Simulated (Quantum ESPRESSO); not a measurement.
# InP, zinc blende or diamond type, strained in the (001) plane, stepped through biaxial strain in the plane, part 3 of 6

What law, if any, do the results for InP, zinc blende or diamond type, strained in the (001) plane follow against biaxial strain in the plane?

Quantum ESPRESSO 7.5; plane-wave DFT, PBE, GBRV ultrasoft pseudopotentials.

So far. Step 2 (Relaxing cell and ions of the reference):  The last row is no step: it is a fresh SCF in the final cell with a new plane-wave basis, +0 meV from the row before. Step 3 (Variable-cell relaxation, -4 %):  The last row is no step: it is a fresh SCF in the final cell with a new plane-wave basis, -4 meV from the row before.

**5. Complex band structure, -4 %**

Level of this step: complex band structure by pwcond; plane-wave DFT, PBE, GBRV ultrasoft pseudopotentials (Quantum ESPRESSO).

pwcond with ikind = 0 solves for the decaying states at each energy.

The input, m0.cbs.in:

```
&inputcond
  outdir = './out'
  prefixl = 'm0.scf'
  band_file = 'm0.cbs'
  ikind = 0
  ewind = 4.0
  epsproj = 1e-05
  nz1 = 7
  energy0 = 3.0
  denergy = -0.1
/
3
  0.00000000 0.00000000 1.00000000
  0.50000000 0.00000000 1.00000000
  0.50000000 0.50000000 1.00000000
41
```

The run is started by

```bash
OMP_NUM_THREADS=1 mpirun -n 4 pwcond.x -in m0.cbs.in > m0.cbs.out
```

The program printed:

```text
[banner, memory and clock lines left out]
Program PWCOND v.7.5 starts

          URL

     ./out/m0.scf.save/

     IMPORTANT: XC functional enforced from input :
     Exchange-correlation= PBE
                           (   1   4   3   4   0   0   0)
     Any further DFT definition will be discarded
     Please, verify this is what you really want

     Reading collected, re-writing distributed wavefunctions

===== INPUT FILE containing the left lead =====

     GEOMETRY:

     lattice parameter (alat)  =       7.6437  a.u.
     the volume                =     682.5957 (a.u.)^3
     the cross section         =      58.4265 (a.u.)^2
     l of the unit cell        =       1.5284 (alat)
     number of atoms/cell      =            4
     number of atomic types    =            2

     crystal axes: (cart. coord. in units of alat)
               a(1) = (  1.0000  0.0000  0.0000 )
               a(2) = (  0.0000  1.0000  0.0000 )
               a(3) = (  0.0000  0.0000  1.5284 )

   Cartesian axes

     site n.     atom                  positions (alat units)
          1        In     tau(  1)=(  0.0000  0.0000  1.5284  )
          2        P      tau(  2)=(  0.5000  0.0000  0.3821  )
          3        In     tau(  3)=(  0.5000  0.5000  0.7642  )
          4        P      tau(  4)=(  0.0000  0.5000  1.1463  )

     nr1s                      =           32
     nr2s                      =           32
     nr3s                      =           48
     nr1sx                     =           32
     nr2sx                     =           32
     nr3sx                     =           48
     nr1                       =           36
     nr2                       =           36
     nr3                       =           54
     nr1x                      =           36
     nr2x                      =           36
     nr3x                      =           54

 _______________________________
  Radii of nonlocal spheres:

     type       ibeta     ang. mom.          radius (alat units)
       In         1         0                    0.3164
       In         2         0                    0.3164
       In         3         1                    0.3164
       In         4         1                    0.3164
       In         5         2                    0.3164
       In         6         2                    0.3164
       P          1         0                    0.1969
       P          2         0                    0.1969
       P          3         1                    0.1969
       P          4         1                    0.1969
       P          5         2                    0.1969
       P          6         2                    0.1969
----- General information -----

----- Complex band structure calculation -----

     nrx                       =           32
     nry                       =           32
     nz1                       =            7

     energy0               =         3.0E+00
     denergy               =        -1.0E-01
     nenergy               =         41
     ecut2d                =         4.0E+01
     ewind                 =         4.0E+00
     epsproj               =         1.0E-05

     number of k_|| points=    3
                       cryst. coord.
        k(    1) = (   0.0000000   0.0000000), wk =   0.3333333
        k(    2) = (   0.5000000   0.0000000), wk =   0.3333333
        k(    3) = (   0.5000000   0.5000000), wk =   0.3333333
----- Information about left lead -----

     nocros                   =           18
     noins                    =           54
     norb                     =           90
     norbf                    =           90
     nrz                      =           48

      iorb      type   ibeta   ang. mom.   m       position (alat)
        1        1       1        0        1   taunew(   1)=(  0.0000  0.0000  0.0000)
        2        1       2        0        1   taunew(   2)=(  0.0000  0.0000  0.0000)
        3        1       3        1        1   taunew(   3)=(  0.0000  0.0000  0.0000)
        4        1       3        1        2   taunew(   4)=(  0.0000  0.0000  0.0000)
        5        1       3        1        3   taunew(   5)=(  0.0000  0.0000  0.0000)
        6        1       4        1        1   taunew(   6)=(  0.0000  0.0000  0.0000)
        7        1       4        1        2   taunew(   7)=(  0.0000  0.0000  0.0000)
        8        1       4        1        3   taunew(   8)=(  0.0000  0.0000  0.0000)
        9        1       5        2        1   taunew(   9)=(  0.0000  0.0000  0.0000)
       10        1       5        2        2   taunew(  10)=(  0.0000  0.0000  0.0000)
       11        1       5        2        3   taunew(  11)=(  0.0000  0.0000  0.0000)
       12        1       5        2        4   taunew(  12)=(  0.0000  0.0000  0.0000)
       13        1       5        2        5   taunew(  13)=(  0.0000  0.0000  0.0000)
       14        1       6        2        1   taunew(  14)=(  0.0000  0.0000  0.0000)
       15        1       6        2        2   taunew(  15)=(  0.0000  0.0000  0.0000)
       16        1       6        2        3   taunew(  16)=(  0.0000  0.0000  0.0000)
       17        1       6        2        4   taunew(  17)=(  0.0000  0.0000  0.0000)
       18        1       6        2        5   taunew(  18)=(  0.0000  0.0000  0.0000)
       19        2       1        0        1   taunew(  19)=(  0.5000  0.0000  0.3821)
       20        2       2        0        1   taunew(  20)=(  0.5000  0.0000  0.3821)
       21        2       3        1        1   taunew(  21)=(  0.5000  0.0000  0.3821)
       22        2       3        1        2   taunew(  22)=(  0.5000  0.0000  0.3821)
       23        2       3        1        3   taunew(  23)=(  0.5000  0.0000  0.3821)
       24        2       4        1        1   taunew(  24)=(  0.5000  0.0000  0.3821)
       25        2       4        1        2   taunew(  25)=(  0.5000  0.0000  0.3821)
       26        2       4        1        3   taunew(  26)=(  0.5000  0.0000  0.3821)
       27        2       5        2        1   taunew(  27)=(  0.5000  0.0000  0.3821)
       28        2       5        2        2   taunew(  28)=(  0.5000  0.0000  0.3821)
       29        2       5        2        3   taunew(  29)=(  0.5000  0.0000  0.3821)
       30        2       5        2        4   taunew(  30)=(  0.5000  0.0000  0.3821)
       31        2       5        2        5   taunew(  31)=(  0.5000  0.0000  0.3821)
       32        2       6        2        1   taunew(  32)=(  0.5000  0.0000  0.3821)
       33        2       6        2        2   taunew(  33)=(  0.5000  0.0000  0.3821)
       34        2       6        2        3   taunew(  34)=(  0.5000  0.0000  0.3821)
       35        2       6        2        4   taunew(  35)=(  0.5000  0.0000  0.3821)
       36        2       6        2        5   taunew(  36)=(  0.5000  0.0000  0.3821)
       37        1       1        0        1   taunew(  37)=(  0.5000  0.5000  0.7642)
       38        1       2        0        1   taunew(  38)=(  0.5000  0.5000  0.7642)
       39        1       3        1        1   taunew(  39)=(  0.5000  0.5000  0.7642)
       40        1       3        1        2   taunew(  40)=(  0.5000  0.5000  0.7642)
       41        1       3        1        3   taunew(  41)=(  0.5000  0.5000  0.7642)
       42        1       4        1        1   taunew(  42)=(  0.5000  0.5000  0.7642)
       43        1       4        1        2   taunew(  43)=(  0.5000  0.5000  0.7642)
       44        1       4        1        3   taunew(  44)=(  0.5000  0.5000  0.7642)
       45        1       5        2        1   taunew(  45)=(  0.5000  0.5000  0.7642)
       46        1       5        2        2   taunew(  46)=(  0.5000  0.5000  0.7642)
       47        1       5        2        3   taunew(  47)=(  0.5000  0.5000  0.7642)
       48        1       5        2        4   taunew(  48)=(  0.5000  0.5000  0.7642)
       49        1       5        2        5   taunew(  49)=(  0.5000  0.5000  0.7642)
       50        1       6        2        1   taunew(  50)=(  0.5000  0.5000  0.7642)
       51        1       6        2        2   taunew(  51)=(  0.5000  0.5000  0.7642)
       52        1       6        2        3   taunew(  52)=(  0.5000  0.5000  0.7642)
       53        1       6        2        4   taunew(  53)=(  0.5000  0.5000  0.7642)
       54        1       6        2        5   taunew(  54)=(  0.5000  0.5000  0.7642)
       55        2       1        0        1   taunew(  55)=(  0.0000  0.5000  1.1463)
       56        2       2        0        1   taunew(  56)=(  0.0000  0.5000  1.1463)
       57        2       3        1        1   taunew(  57)=(  0.0000  0.5000  1.1463)
       58        2       3        1        2   taunew(  58)=(  0.0000  0.5000  1.1463)
       59        2       3        1        3   taunew(  59)=(  0.0000  0.5000  1.1463)
       60        2       4        1        1   taunew(  60)=(  0.0000  0.5000  1.1463)
       61        2       4        1        2   taunew(  61)=(  0.0000  0.5000  1.1463)
       62        2       4        1        3   taunew(  62)=(  0.0000  0.5000  1.1463)
       63        2       5        2        1   taunew(  63)=(  0.0000  0.5000  1.1463)
       64        2       5        2        2   taunew(  64)=(  0.0000  0.5000  1.1463)
       65        2       5        2        3   taunew(  65)=(  0.0000  0.5000  1.1463)
       66        2       5        2        4   taunew(  66)=(  0.0000  0.5000  1.1463)
       67        2       5        2        5   taunew(  67)=(  0.0000  0.5000  1.1463)
       68        2       6        2        1   taunew(  68)=(  0.0000  0.5000  1.1463)
       69        2       6        2        2   taunew(  69)=(  0.0000  0.5000  1.1463)
       70        2       6        2        3   taunew(  70)=(  0.0000  0.5000  1.1463)
       71        2       6        2        4   taunew(  71)=(  0.0000  0.5000  1.1463)
       72        2       6        2        5   taunew(  72)=(  0.0000  0.5000  1.1463)
       73        1       1        0        1   taunew(  73)=(  0.0000  0.0000  1.5284)
       74        1       2        0        1   taunew(  74)=(  0.0000  0.0000  1.5284)
       75        1       3        1        1   taunew(  75)=(  0.0000  0.0000  1.5284)
       76        1       3        1        2   taunew(  76)=(  0.0000  0.0000  1.5284)
       77        1       3        1        3   taunew(  77)=(  0.0000  0.0000  1.5284)
       78        1       4        1        1   taunew(  78)=(  0.0000  0.0000  1.5284)
       79        1       4        1        2   taunew(  79)=(  0.0000  0.0000  1.5284)
       80        1       4        1        3   taunew(  80)=(  0.0000  0.0000  1.5284)
       81        1       5        2        1   taunew(  81)=(  0.0000  0.0000  1.5284)
       82        1       5        2        2   taunew(  82)=(  0.0000  0.0000  1.5284)
       83        1       5        2        3   taunew(  83)=(  0.0000  0.0000  1.5284)
       84        1       5        2        4   taunew(  84)=(  0.0000  0.0000  1.5284)
       85        1       5        2        5   taunew(  85)=(  0.0000  0.0000  1.5284)
       86        1       6        2        1   taunew(  86)=(  0.0000  0.0000  1.5284)
       87        1       6        2        2   taunew(  87)=(  0.0000  0.0000  1.5284)
       88        1       6        2        3   taunew(  88)=(  0.0000  0.0000  1.5284)
       89        1       6        2        4   taunew(  89)=(  0.0000  0.0000  1.5284)
       90        1       6        2        5   taunew(  90)=(  0.0000  0.0000  1.5284)
 ngper, shell number =          185          28
 ngper, n2d =          185         146
---  E-Ef =    3.0000000  k =    0.0000000   0.0000000
---  ie =          1  ik =          1
 Nchannels of the left tip =            3
 Right moving states:
   k1(2pi/a)   k2(2pi/a)   E-Ef (eV)
   0.3941066   0.0000000   3.0000000
  -0.4009922  -0.0000000   3.0000000
  -0.4901092  -0.0000000   3.0000000
 Left moving states:
   k1(2pi/a)   k2(2pi/a)   E-Ef (eV)
  -0.3941151   0.0000000   3.0000000
   0.4009891  -0.0000000   3.0000000
   0.4901200  -0.0000000   3.0000000

---  E-Ef =    2.9000000  k =    0.0000000   0.0000000
---  ie =          2  ik =          1
 Nchannels of the left tip =            1
 Right moving states:
   k1(2pi/a)   k2(2pi/a)   E-Ef (eV)
   0.3096591   0.0000000   2.9000000
 Left moving states:
   k1(2pi/a)   k2(2pi/a)   E-Ef (eV)
  -0.3096617   0.0000000   2.9000000
[... further energies and points left out ...]
---  E-Ef =   -0.9000000  k =    0.5000000   0.5000000
---  ie =         40  ik =          3
 Nchannels of the left tip =            0
 Right moving states:
   k1(2pi/a)   k2(2pi/a)   E-Ef (eV)
 Left moving states:
   k1(2pi/a)   k2(2pi/a)   E-Ef (eV)

---  E-Ef =   -1.0000000  k =    0.5000000   0.5000000
---  ie =         41  ik =          3
 Nchannels of the left tip =            0
 Right moving states:
   k1(2pi/a)   k2(2pi/a)   E-Ef (eV)
 Left moving states:
   k1(2pi/a)   k2(2pi/a)   E-Ef (eV)

Note: The following floating-point exceptions are signalling: IEEE_UNDERFLOW_FLAG
Note: The following floating-point exceptions are signalling: IEEE_UNDERFLOW_FLAG
Note: The following floating-point exceptions are signalling: IEEE_UNDERFLOW_FLAG
Note: The following floating-point exceptions are signalling: IEEE_UNDERFLOW_FLAG
```

Elapsed: 2.7 min, on 4 MPI ranks of Arm Neoverse V2, shared host; peak memory 0.34 GiB; 11 min of CPU time.

K across = (0, 0) in the cell's reciprocal vectors; values within 0.0025 1/Å of each other count once, columns are sorted by size at each energy, a dash where no further value was kept. Im kz of the slowest decaying states against energy, zero at the highest filled level of the SCF mesh:

```csv
energy (eV),decay 1 (Å⁻¹),decay 2 (Å⁻¹),decay 3 (Å⁻¹)
-1.00,0.942,1.48,1.81
-0.90,0.926,1.47,1.82
-0.80,0.911,1.47,1.83
-0.70,0.895,1.46,1.83
-0.60,0.879,1.46,1.84
-0.50,0.862,1.45,1.85
-0.40,0.017,0.846,1.44
-0.20,0.052,0.812,1.43
-0.10,0.058,0.795,1.42
0.00,0.009,0.061,0.777
0.10,0.061,0.103,0.759
0.20,0.057,0.143,0.741
0.30,0.05,0.171,0.722
0.40,0.037,0.194,0.703
0.50,0.212,0.684,1.38
0.60,0.227,0.663,1.38
0.70,0.24,0.643,1.37
0.80,0.251,0.621,1.36
0.90,0.26,0.599,1.35
1.10,0.275,0.552,1.34
1.20,0.281,0.527,1.33
1.30,0.285,0.5,1.33
1.40,0.289,0.471,1.32
1.50,0.292,0.441,1.31
1.60,0.294,0.407,1.30
1.70,0.295,0.322,0.415
1.80,0.243,0.295,0.404
1.90,0.138,0.295,0.386
2.00,0.294,0.364,1.27
2.10,0.292,0.338,1.27
2.20,0.289,0.307,1.26
2.40,0.224,0.282,1.25
2.50,0.162,0.277,1.24
2.60,0.018,0.272,1.23
2.70,0.265,1.22,1.97
2.80,0.009,0.258,1.21
2.90,0.013,0.25,1.21
3.00,0.241,1.20,1.93
```

K across = (1/2, 0) in the cell's reciprocal vectors; values within 0.0025 1/Å of each other count once, columns are sorted by size at each energy, a dash where no further value was kept. Table of Im kz of the slowest decaying states by energy, zero at the highest filled level of the SCF mesh:

```csv
energy (eV),decay 1 (Å⁻¹),decay 2 (Å⁻¹),decay 3 (Å⁻¹)
-1.00,0.12,0.479,1.20
-0.90,0.132,0.288,1.19
-0.70,0.15,0.453,1.16
-0.60,0.156,0.527,1.15
-0.40,0.165,0.604,1.12
-0.30,0.168,0.627,1.10
-0.20,0.169,0.645,1.09
0.00,0.17,0.67,1.06
0.10,0.169,0.678,1.04
0.20,0.166,0.685,1.03
0.40,0.159,0.693,1.00
0.50,0.153,0.696,0.987
0.70,0.138,0.698,0.957
0.80,0.128,0.697,0.943
0.90,0.115,0.696,0.928
1.10,0.078,0.693,0.897
1.20,0.045,0.69,0.882
1.30,0.686,0.866,1.78
1.50,0.678,0.835,1.77
1.60,0.674,0.818,1.76
1.80,0.663,0.786,1.75
1.90,0.657,0.769,1.74
2.00,0.65,0.751,1.73
2.20,0.636,0.716,1.72
2.30,0.628,0.698,1.71
2.40,0.62,0.679,1.70
2.60,0.602,0.64,1.69
2.70,0.593,0.619,1.68
2.90,0.573,1.66,1.72
3.00,0.552,0.562,1.65
```

K across = (1/2, 1/2) in the cell's reciprocal vectors; values within 0.0025 1/Å of each other count once, columns are sorted by size at each energy, a dash where no further value was kept. Im kz of the slowest decaying states against energy, zero at the highest filled level of the SCF mesh:

```csv
energy (eV),decay 1 (Å⁻¹),decay 2 (Å⁻¹),decay 3 (Å⁻¹)
-1.00,0.316,0.341,1.65
-0.90,0.316,0.342,1.65
-0.70,0.314,0.343,1.64
-0.60,0.312,0.342,1.63
-0.40,0.306,0.339,1.62
-0.30,0.302,0.336,1.62
-0.20,0.297,0.333,1.61
0.00,0.286,0.325,1.60
0.10,0.28,0.32,1.60
0.20,0.273,0.315,1.59
0.40,0.256,0.303,1.58
0.50,0.247,0.296,1.58
0.70,0.225,0.279,1.57
0.80,0.213,0.27,1.56
0.90,0.199,0.26,1.56
1.10,0.165,0.237,1.55
1.20,0.145,0.224,1.54
1.30,0.12,0.21,1.53
1.50,0.023,0.175,1.52
1.60,0.154,1.52,1.72
1.80,0.094,1.51,1.70
1.90,0.032,1.50,1.70
2.00,1.50,1.69,1.92
2.20,1.49,1.67,1.90
2.30,1.48,1.67,1.89
2.40,1.47,1.66,1.88
2.60,1.46,1.65,1.87
2.70,1.46,1.64,1.86
2.90,1.44,1.62,1.84
3.00,1.44,1.61,1.83
```

(Part 3 of 6 ends here.)

[Logs are printed without paths, hosts, clocks, repeated set-up lines and the standing remarks that a program may print on its own settings, such as how far it seeks lower states.]

[Hosts, paths, dates, database ids (printed as entryN), source tags and the programs' standing remarks are cut or masked in the printed files.]

[Maps of the electrostatic potential energy from the unnamed code leave out the sawtooth potential of an applied field or a dipole correction, so their vacuum need not be flat; planar profiles and work functions include it.]
